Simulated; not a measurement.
# Two self-consistent states of CuMoO4

Aim: solve CuMoO4 (a structure type of another compound, with these elements put in) from each of its saved states, at one geometry and mesh, and see which is lowest and how they differ.

All numbers below are computed with an electronic-structure code (DFT, PBE, with U_eff = 5.18 eV on Cu d, plane waves, PAW).

### Step 1. The cell

Cell: a = 4.722 Å, b = 5.861 Å, c = 4.898 Å, α = 88.35°, β = 92.51°, γ = 97.20°. First neighbours, in Å of the first eight atoms: Cu1: 4 O at 1.94 to 2.02; Cu2: 4 O at 1.94 to 2.02; Mo3: 6 O at 1.77 to 2.22; Mo4: 6 O at 1.77 to 2.22; O5: 1 Mo at 1.86, 2 Cu at 1.99 to 2.02; O6: 1 Mo at 1.86, 2 Cu at 1.99 to 2.02; O7: 2 Mo at 1.83 to 2.22; O8: 2 Mo at 1.83 to 2.22.

Coordinates:

```
Cu Mo O
1.0
     4.72231    0.00000    0.00000
    -0.73506    5.81474    0.00000
    -0.21435    0.11480    4.89214
Cu Mo O
2 2 8
Cartesian
  1.8514 3.8717 1.2499
  1.9215 2.0578 3.6422
  4.4365 1.0335 1.1971
  -0.6636 4.8961 3.6950
  0.8788 2.2569 1.9642
  2.8941 3.6727 2.9279
  0.2632 5.3369 2.1843
  3.5097 0.5927 2.7078
  3.2763 2.0827 0.3645
  0.4966 3.8469 4.5277
  3.0438 5.1125 0.3566
  0.7291 0.8170 4.5355
```

The states: A, Cu1 up, Cu2 down (collinear spin); B, Cu1 up, Cu2 up (collinear spin). Each run reads its own saved solution as saved_state.

### Step 2. Run from state A

The input, input.yaml:

```yaml
crystal:
  lattice:
    - [4.7223054, 0.0, 0.0]
    - [-0.7350584, 5.81474049, 0.0]
    - [-0.21435003, 0.11480108, 4.89213537]
  atoms:
    - { symbol: Cu, position: [0.5065, 0.6608, 0.2555], spin: 1.0 }
    - { symbol: Cu, position: [0.4935, 0.3392, 0.7445], spin: 1.0 }
    - { symbol: Mo, position: [0.9775, 0.1729, 0.2447], spin: 2.0 }
    - { symbol: Mo, position: [0.0225, 0.8271, 0.7553], spin: 2.0 }
    - { symbol: O, position: [0.2635, 0.3802, 0.4015] }
    - { symbol: O, position: [0.7365, 0.6198, 0.5985] }
    - { symbol: O, position: [0.2175, 0.909, 0.4465] }
    - { symbol: O, position: [0.7825, 0.091, 0.5535] }
    - { symbol: O, position: [0.7527, 0.3567, 0.0745] }
    - { symbol: O, position: [0.2473, 0.6433, 0.9255] }
    - { symbol: O, position: [0.7845, 0.8778, 0.0729] }
    - { symbol: O, position: [0.2155, 0.1222, 0.9271] }
  symmetry: { detect: false, time_reversal: true }
kpoints:
  mp_grid: { grid: [4, 3, 4], shift: [0.5, 0.0, 0.0] }
magnetization:
  spin_polarized: true
scf:
  occupations: { method: fermi_dirac }
  lower_state_search: "off"
  max_iter: 200
hamiltonian:
  pseudopotentials: { kind: paw }
  xc: pbe
  hubbard:
    projectors: all-electron-ortho-atomic
    sites: [{ species: Cu, l: d, u_eff: 5.18 }]
basis:
  ecutwfc: 420
  fft_grid_basis: typed
output:
  forces: true
  stress: true
  eigenvalues: true
  bader: true
  populations: true
  elf: true
  write_potential: true
  volumetric_format: npy
  dos:
    e_range: [-12, 8]
    de: 0.05
    projected: { site_lists: { Cu: [Cu], Mo: [Mo], O: [O] } }
  write_density: true
checkpoint:
  read: saved_state
```

Run with:

```
> dft run input.yaml --threads 2 --pin off --max-ram 5120MiB --backend cpu --events-out ev --progress --plain --runs-dir out
```

The program printed:

```text
Warning: checkpoint.read: basis.xc_grid differs: saved 1, current 2 (points along each axis for each point of the dense box; where the key is left out runs that use forces, runs that use the stress, dielectric runs by a finite field, finite-displacement phonons, runs of phonons.displacement_patterns under a GGA or a meta-GGA, phonons by method: dfpt, dielectric runs by the response, runs on support functions, runs on PAW files under a meta-GGA or a hybrid on one, runs at kind: all_electron or under a hybrid on a GGA, runs under a text's formulas of a gradient, and runs on PAW files that evaluate rPW86 or Becke's exchange or LYP's correlation can take a finer level, which can go by the root key accuracy; a number is taken as typed: the saved number, typed, holds this deck to the state's level, where the deck is accepted there); the SCF iterates at this deck's level from the saved density; a trajectory continued from that state goes on on another energy surface; basis.xc_grid: 1, typed and accepted, keeps it on the saved one
Warning: RAYON_NUM_THREADS=2 ignored (pool sized by the plan → 2); use --threads N
Cu: projections on atomic orbitals take those of the free atom [Ne] 3s2 3p6 3d10 4s1, of charge +0.00 (hamiltonian.pseudopotentials.projection_atoms); the dataset's partial waves leave at most 2.0e-6 of an orbital's norm unspanned inside its sphere
Mo: projections on atomic orbitals take those of the free atom [Ar 3d10] 4s2 4p6 4d5 5s1, of charge +0.00 (hamiltonian.pseudopotentials.projection_atoms); the dataset's partial waves leave at most 6.0e-6 of an orbital's norm unspanned inside its sphere
O: projections on atomic orbitals take those of the free atom [He] 2s2 2p4, of charge +0.00 (hamiltonian.pseudopotentials.projection_atoms); the dataset's partial waves leave at most 1.9e-8 of an orbital's norm unspanned inside its sphere
Engine: dft, aarch64-unknown-linux-gnu
Pseudopotentials: kind: paw
Pseudopotential: Cu, paw, valence charge 19, recommended cutoff 420 eV (normal), Cu.paw
Pseudopotential: Mo, paw, valence charge 14, recommended cutoff 420 eV (normal), Mo.paw
Pseudopotential: O, paw, valence charge 6, recommended cutoff 420 eV (normal), O.paw
Functional definition: PBE
  parameter kappa = 0.804
  parameter beta = 0.06672455060314922
  exchange = pbe_x(kappa = kappa, mu = beta*pi^2/3)
  correlation = pbe_c(beta = beta)
Crystal: 12 atoms, lattice volume = 134.333 Å³
Basis set: ecut = 420 eV, 2621 PW (Γ), exchange–correlation on 64×80×72 points (8 copies of the dense FFT grid, shifted against one another)
Bands: 72, of which v1, the nominal top of the filled ones, is band 57 counted from 1 (56 counted from 0)
Symmetry: 1 space group operations
k-points: 24 of 48 (time reversal used)
Non-local potential: Cu, projectors of the file, l = 0: 3, l = 1: 2, l = 2: 3, l = 3: 1
Non-local potential: Mo, projectors of the file, l = 0: 3, l = 1: 2, l = 2: 2, l = 3: 1
Non-local potential: O, projectors of the file, l = 0: 2, l = 1: 2, l = 2: 1
PAW form: soft (Blöchl's): semilocal exchange-correlation on the pseudo side does not see the compensation charge
PAW one-centre angular grid: Cu, 590 points (default); XC on 64 Gauss nodes
PAW one-centre angular grid: Mo, 590 points (default); XC on 64 Gauss nodes
PAW one-centre angular grid: O, 110 points (default); XC on 64 Gauss nodes
Initial density: read from a saved state, or passed on in memory by an earlier SCF of this step, an earlier step, the calling program or the single point that the run made first
Starting moments: Σ|m| = 6 μB on 4 of 12 sites; this step starts from the density that it was given
Initial wavefunctions: pseudopotential atomic-orbital guess
Functional: x = pbe(κ = 0.804, μ = 0.2195149727645171), c = pbe(β = 0.06672455060314922)
iter 1 solved again at ethr=1.30e-5 eV; its pass at ethr=3.10e-3 eV (dr2=1.48e-2 eV) is discarded
SCF iter   1: F=—  HF=-27696.986874 eV  |F-HF|=—  |Δ(HF+E_count)|=         —  Δρ=1.17e-2 (↑1.17e-2 ↓7.58e-3)  dr2=1.44e-2  dr2_m=6.79e-2  M=-0.000 μB ∫|m|=1.838 μB  β_m=1.00  ethr=1.30e-5  ⟨swp⟩=2.2  Hψ=18579  notcnv=0
preconditioner: auto → Resta (q_TF=auto, 2.655 Å⁻¹)  ε∞=7.2  [insulator: Δε(μ)=1.406 eV  Ē_g=11.616 eV  σ=0.100 eV  W_gap=1.00  n_scr=36 (ndim 8)  ℏωp=29.0 eV  f_vac=0.059  D(μ)=0.01/eV (n_scr^D=0)  ε∞_Penn≈7.2]
spin=Collinear: Resta preconditioning applied to the charge; magnetization (m = ρ↑ − ρ↓) channel mixes plain (no charge-response kernel on spin).
SCF iter   2: F=—  HF=-27697.505323 eV  |F-HF|=—  |Δ(HF+E_count)|=   5.18e-1  Δρ=4.69e-3 (↑4.69e-3 ↓4.63e-3)  dr2=7.13e-3  dr2_m=4.79e-5  M=-0.000 μB ∫|m|=1.827 μB  β_m=0.30  ethr=1.26e-5  ⟨swp⟩=2.1  Hψ=6892  notcnv=0
SCF iter   3: F=—  HF=-27697.673345 eV  |F-HF|=—  |Δ(HF+E_count)|=   1.68e-1  Δρ=7.50e-4 (↑7.50e-4 ↓7.20e-4)  dr2=3.71e-4  dr2_m=2.72e-5  M=-0.000 μB ∫|m|=1.826 μB  β_m=0.30  ethr=6.25e-6  ⟨swp⟩=2.1  Hψ=6151  notcnv=0  defer=4
SCF iter   4: F=—  HF=-27697.678321 eV  |F-HF|=—  |Δ(HF+E_count)|=   4.98e-3  Δρ=1.72e-4 (↑1.67e-4 ↓1.72e-4)  dr2=6.17e-5  dr2_m=1.37e-5  M=-0.000 μB ∫|m|=1.826 μB  β_m=0.30  ethr=3.26e-7  ⟨swp⟩=2.0  Hψ=5281  notcnv=0  defer=4
SCF iter   5: F=—  HF=-27697.678498 eV  |F-HF|=—  |Δ(HF+E_count)|=   1.78e-4  Δρ=1.12e-4 (↑9.80e-5 ↓1.12e-4)  dr2=2.16e-5  dr2_m=7.37e-6  M=-0.000 μB ∫|m|=1.826 μB  β_m=0.30  ethr=5.41e-8  ⟨swp⟩=2.3  Hψ=5141  notcnv=0  defer=4
Mixer restart at iter 5: flushing history
spin-set hold released at iteration 5 (site moments contracting): the magnetisation degrees of freedom join the quasi-Newton model from the next iteration; the mixer history was flushed
SCF iter   6: F=—  HF=-27697.678541 eV  |F-HF|=—  |Δ(HF+E_count)|=   4.26e-5  Δρ=8.17e-5 (↑6.99e-5 ↓8.17e-5)  dr2=1.11e-5  dr2_m=3.99e-6  M=-0.000 μB ∫|m|=1.827 μB  β_m=0.65  ethr=1.89e-8  ⟨swp⟩=1.5  Hψ=4246  notcnv=0  defer=4
SCF iter   7: F=—  HF=-27697.678588 eV  |F-HF|=—  |Δ(HF+E_count)|=   4.76e-5  Δρ=1.99e-5 (↑1.68e-5 ↓1.99e-5)  dr2=1.42e-6  dr2_m=5.22e-8  M=-0.000 μB ∫|m|=1.827 μB  β_m=0.61  ethr=9.76e-9  ⟨swp⟩=2.0  Hψ=5420  notcnv=0  defer=4
SCF iter   8: F=—  HF=-27697.678588 eV  |F-HF|=—  |Δ(HF+E_count)|=   1.70e-7  Δρ=1.91e-5 (↑1.58e-5 ↓1.91e-5)  dr2=9.59e-7  dr2_m=7.52e-8  M=0.000 μB ∫|m|=1.827 μB  β_m=0.62  ethr=1.25e-9  ⟨swp⟩=2.0  Hψ=6178  notcnv=0  defer=4
SCF iter   9: F=—  HF=-27697.678588 eV  |F-HF|=—  |Δ(HF+E_count)|=   5.27e-8  Δρ=9.71e-6 (↑8.47e-6 ↓9.71e-6)  dr2=2.88e-7  dr2_m=1.90e-8  M=0.000 μB ∫|m|=1.827 μB  β_m=0.76  ethr=8.41e-10  ⟨swp⟩=2.2  Hψ=4728  notcnv=0  defer=4
SCF iter  10: F=-27697.678588 eV  HF=-27697.678588 eV  |F-HF|=2.16e-8  |Δ(HF+E_count)|=   6.18e-9  Δρ=2.25e-6 (↑1.98e-6 ↓2.25e-6)  dr2=3.04e-8  dr2_m=1.65e-10  M=0.000 μB ∫|m|=1.827 μB  ethr=8.77e-11  ⟨swp⟩=7.2  Hψ=18630  notcnv=0
WARN: the starting moments were not kept: 1 of 4 ended reversed and 1 kept their direction, counting a site from 0.1 of the cell's largest site moment. The largest reversed, site 1 (counted from 0, in the order of the report's site_moments_mub), started with +1.0 μB and closes at -6.6e-1 μB in its sphere. The net magnetisation is 3.4e-9 μB in size, at most 0.1 of the 6 μB that the starting moments add up to as vectors. The SCF closed on another magnetic arrangement than the starting moments describe; that does not show which of the two is lower. This SCF took its magnetisation from a saved state (the deck's checkpoint.read, a session's seed or a resume), or from the single point or search that the run made first, and not from the starting moments. Where the run's atoms have moved since that state, how it is taken is a key of its own (checkpoint.density_extrapolation: follow_atoms, where typed, takes the whole of its magnetisation to them with its atoms, but for some exceptions; the density_extrapolation keyword of a session's seed is the same key). To be rid of a resumed run's state, run its deck in a fresh run directory. To be rid of the state of a single point that the run made first, give starting moments in the input or, where a deck that gives them still makes one, type scf.lower_state_search: off. To try another start, run it without that state.
SCF 1 converged in 10 iterations: F = -27697.678588 eV  dr2 = 3.04e-8
SCF converged after 10 iterations
Magnetization: 0.0000 μB (57.0000 up, 57.0000 down)
Absolute magnetization: 1.8081 μB (∫|ρ↑−ρ↓|, with the PAW one-centre terms)
Spin contamination: 0.9684 ħ² per cell (⟨S²⟩ above its minimum at these occupations)
Per-site moments (μB) at R_I (Å): [(0.6623501331741551, 0.7998207625169099), (-0.6623491967896156, 0.7998207625169097), (-0.005054266067707598, 0.7309736954986907), (0.005057400090847357, 0.7309736954986905), (-0.012422546208262665, 0.7652286316586314), (0.012419706180405927, 0.7652286316586314), (-0.0002012224031718661, 0.7533637097437847), (0.00019836417462984788, 0.7533637097437851), (-0.03960263943369355, 0.7309736954986907), (0.03960005142080949, 0.7309736954986905), (0.04378491958908682, 0.7998207625169099), (-0.043786207990988486, 0.7998207625169097)]
Free energy (F): -27697.678588 eV
Harris-Foulkes:  -27697.678588 eV  (|F-HF|=2.16e-8)
Internal energy: -27697.677764 eV  (E = F + TS)
E sigma→0 (E₀):  -27697.678176 eV
Entropy (-TS):   -0.000825 eV (-0.069 meV/atom)
Fermi energy:    9.261460 eV
--- Per-component energies (eV) ---
  E_band       = -1443.498845
  E_kinetic    = 2859.768033
  E_local      = -15440.719852  (includes V_loc(G=0)·N_el)
  E_nonlocal   = 1441.126910
  E_hartree    = 6315.893994
  E_xc         = -1127.229999
  E_vxc        = -1429.939699  (∫ρ·V_xc dr)
  E_hubbard    = 1.549268  (on-site DFT+U / exact-exchange correction)
  E_vhub       = -44.994610  (the Hubbard potential's part of the band-sum identity)
  E_paw        = -10983.343576  (= ΣΔE_a)
  E_vpaw       = -1460.556578  (= ΣTr[D̂ρ^β])
  E_aug_tail   = 0.020294  (compensation charges beyond the density's cutoff)
  E_ewald      = -10764.742837
  E_smearing   = -0.000825  (= −TS)
  E_closure    = -0.000000  (closes the sum)
  Σ components = -27697.678588   (vs F -27697.678588, Δ=0.00e0)
--- Forces (eV/Å), atoms counted from 1 ---
  atom   1  Cu    -0.17801950    -0.17101193    -0.06236323
  atom   2  Cu     0.17801789     0.17101037     0.06237152
  atom   3  Mo    -0.52860039     0.39636493     0.48346154
  atom   4  Mo     0.52859780    -0.39636356    -0.48345671
  atom   5  O     -0.04542634    -0.14139950    -0.02166544
  atom   6  O      0.04542065     0.14140178     0.02166518
  atom   7  O     -0.20730574    -0.19457711     0.54151426
  atom   8  O      0.20730835     0.19457557    -0.54151691
  atom   9  O      0.11978982    -0.36412265     0.03841542
  atom  10  O     -0.11979023     0.36412513    -0.03841825
  atom  11  O      0.24437339     0.36299752    -0.14251092
  atom  12  O     -0.24436724    -0.36299741     0.14250157
  max |Σ_I F_I| component: 3.15e-6 eV/Å
--- Stress (GPa, compression-positive) ---
        1.862118      -0.857274       0.692096
       -0.857278       2.623242       0.521629
        0.692114       0.521648       0.996958
  P = ⅓ Tr σ = 1.8274 GPa (18.274 kbar)
--- Band table (eV; the first three rows and the last of 48) ---
  k-point 0 ↑: bands = ["-103.3512", "-102.4580", "-61.1721", "-61.1641", "-60.0330", "-60.0247", "-59.7567", "-59.4451", "-52.9562", "-52.9356", "-27.2700", "-27.1527", "-27.1200", "-27.0662", "-27.0476", "-26.9811", "-9.4084", "-8.4391", "-8.3592", "-8.2829", "-8.1942", "-8.0192", "-7.6680", "-7.5482", "2.2129", "2.5271", "2.6712", "3.0263", "3.2299", "3.3636", "3.8104", "4.1153", "4.1926", "4.3492", "4.4427", "4.6089", "4.7489", "4.9776", "5.0514", "5.2025", "5.3196", "5.4768", "5.8376", "6.0287", "6.1797", "6.4294", "6.6182", "6.6798", "6.8635", "7.1175", "7.2754", "7.6131", "7.6936", "7.8752", "8.1708", "8.2116", "8.3537", "9.9146", "11.3728", "11.5247", "11.8104", "11.9586", "12.2704", "12.5399", "14.9353", "14.9646", "15.4889", "15.7027", "16.1339", "18.3884", "19.2261", "19.2715"]
  k-point 1 ↑: bands = ["-103.3513", "-102.4581", "-61.1721", "-61.1641", "-60.0330", "-60.0247", "-59.7567", "-59.4451", "-52.9536", "-52.9382", "-27.2737", "-27.1490", "-27.1289", "-27.0715", "-27.0424", "-26.9739", "-9.1973", "-8.5938", "-8.4278", "-8.3178", "-8.0764", "-7.9808", "-7.7503", "-7.5885", "2.1960", "2.5105", "2.7326", "3.1243", "3.2813", "3.4065", "3.6797", "3.9200", "4.0919", "4.3471", "4.4984", "4.6771", "4.7084", "4.8878", "5.1021", "5.2085", "5.3027", "5.6838", "5.7887", "5.9298", "6.1880", "6.4073", "6.6618", "6.7715", "6.8445", "7.0037", "7.3767", "7.6747", "7.7423", "7.8767", "8.0616", "8.1598", "8.3962", "10.1953", "11.4490", "11.5348", "11.6398", "11.8595", "12.1731", "12.4046", "14.6807", "14.8237", "15.7843", "15.9454", "16.4217", "18.5342", "19.0794", "19.3300"]
  k-point 2 ↑: bands = ["-103.3513", "-102.4581", "-61.1721", "-61.1641", "-60.0330", "-60.0247", "-59.7567", "-59.4451", "-52.9495", "-52.9423", "-27.2769", "-27.1465", "-27.1359", "-27.0762", "-27.0380", "-26.9673", "-8.8311", "-8.7247", "-8.4979", "-8.4133", "-8.1108", "-8.0072", "-7.7334", "-7.6373", "2.2037", "2.4893", "2.6462", "3.2150", "3.3905", "3.5752", "3.6960", "3.9973", "4.1338", "4.2461", "4.3730", "4.5926", "4.7489", "4.8842", "5.0903", "5.2773", "5.4201", "5.5901", "5.7524", "5.8229", "6.1364", "6.2078", "6.4779", "6.7049", "7.0273", "7.0873", "7.3687", "7.6582", "7.7791", "7.9568", "8.0885", "8.2205", "8.3826", "10.3062", "11.4426", "11.5584", "11.6803", "11.8805", "11.9321", "12.0441", "14.7393", "14.7983", "16.0196", "16.3144", "17.1272", "17.5287", "19.1218", "19.4501"]
  k-point 23 ↓: bands = ["-103.3513", "-102.4581", "-61.1721", "-61.1641", "-60.0330", "-60.0247", "-59.7567", "-59.4451", "-52.9541", "-52.9381", "-27.2751", "-27.1487", "-27.1285", "-27.0725", "-27.0422", "-26.9743", "-9.0290", "-8.5937", "-8.4520", "-8.2928", "-8.1944", "-8.0586", "-7.6851", "-7.6626", "2.2016", "2.5410", "2.7661", "3.1152", "3.3882", "3.6632", "3.8119", "3.9788", "4.1328", "4.2967", "4.4035", "4.5453", "4.7568", "4.7797", "5.0165", "5.1811", "5.2640", "5.6210", "5.7091", "5.9071", "6.2761", "6.4830", "6.5329", "6.7188", "6.9902", "7.1249", "7.2829", "7.5127", "7.7452", "7.9385", "8.0352", "8.1224", "8.3653", "9.9597", "11.2971", "11.4945", "11.7034", "11.9963", "12.2403", "12.3702", "14.4968", "15.0784", "15.7913", "16.1527", "17.3305", "18.0652", "19.0630", "19.6401"]
Occupation matrices written to <dir>
--- Löwdin populations: 12 sites ---
  site symbol       q [e]    m [muB]
     0     Cu     17.7744     0.6217
     1     Cu     17.7744    -0.6217
     2     Mo     12.3579    -0.0085
     3     Mo     12.3579     0.0085
     4      O      6.6941    -0.0192
     5      O      6.6941     0.0191
     6      O      6.5965     0.0011
     7      O      6.5965    -0.0011
     8      O      6.5792    -0.0525
     9      O      6.5792     0.0525
    10      O      6.7235     0.0605
    11      O      6.7235    -0.0605
  spilling = 0.004813 (of n_electrons = 114.000000)
--- Bader charges: 12 sites ---
  site symbol  charge [e]  shift [e]    m [muB]
     0     Cu      1.2396     0.0048     0.6687
     1     Cu      1.2396     0.0048    -0.6687
     2     Mo      2.7007     0.0090    -0.0102
     3     Mo      2.7007     0.0090     0.0102
     4      O     -0.9880     0.0045    -0.0151
     5      O     -0.9880     0.0045     0.0151
     6      O     -0.9703     0.0024    -0.0009
     7      O     -0.9703     0.0024     0.0009
     8      O     -0.9201     0.0046    -0.0457
     9      O     -0.9201     0.0046     0.0457
    10      O     -1.0620     0.0023     0.0475
    11      O     -1.0620     0.0023    -0.0475
  estimated error of the sums over rays = 3.7e-4 e
```

It took 82 s on 2 threads of Arm Neoverse V2, shared host; peak memory 0.69 GiB.

### Step 3. What state A looks like

States per cell by energy window, from dos.tsv and pdos.tsv (tetrahedra; eV from the Fermi level):

```tsv
from	to	total	up	down	Cu d	Mo d	O p
-8.0	-7.0	0.90	0.45	0.45	0.52	0.09	0.27
-7.0	-6.0	7.08	3.54	3.54	2.16	1.25	3.35
-6.0	-5.0	10.62	5.31	5.31	3.93	1.64	4.72
-5.0	-4.0	13.32	6.66	6.66	6.55	1.46	4.89
-4.0	-3.0	9.88	4.95	4.95	2.71	1.33	5.42
-3.0	-2.0	10.12	5.06	5.06	1.26	0.71	7.71
-2.0	-1.0	11.80	5.88	5.88	1.06	0.35	10.02
-1.0	0.0	2.27	1.14	1.14	0.20	0.04	1.99
0.0	1.0	1.36	0.68	0.68	0.73	0.19	0.37
1.0	2.0	1.09	0.54	0.54	0.36	0.35	0.31
2.0	3.0	9.09	4.54	4.54	0.14	5.20	3.21
3.0	4.0	2.47	1.23	1.23	0.09	1.25	1.01
```

On the mesh the valence top lies at -0.75 eV and the conduction bottom at 0.65 eV on this scale.

Gathered by element (positive charge: electrons given up): Löwdin charges also hold the electrons that the projection spills.

```tsv
element	atoms	Bader charge (e)	Bader volume (Å³)	Löwdin charge (e)	Bader moment, size (μB)
Cu	2	+1.24	9.5	+1.23	0.67
Mo	2	+2.70	9.2	+1.64	0.01
O	8	-1.06 to -0.92	11.8 to 12.3	-0.72 to -0.58	0.00 to 0.05
```

Löwdin charges rest on a small set of atomic orbitals that misses 0.5 % of the electrons, so they need not add up to the cell's charge and can differ from Bader's even in sign.

Eigenvalues of the corrected shells' occupation matrices:

```tsv
atom	shell	spin	eigenvalues
Cu1	d	up	0.98 0.99 0.99 1.00 1.00
Cu1	d	down	0.35 0.98 0.99 1.00 1.00
Cu2	d	up	0.35 0.98 0.99 1.00 1.00
Cu2	d	down	0.98 0.99 0.99 1.00 1.00
```

The main site moments: Cu1 up, Cu2 down.

[end of part 1 of 2]
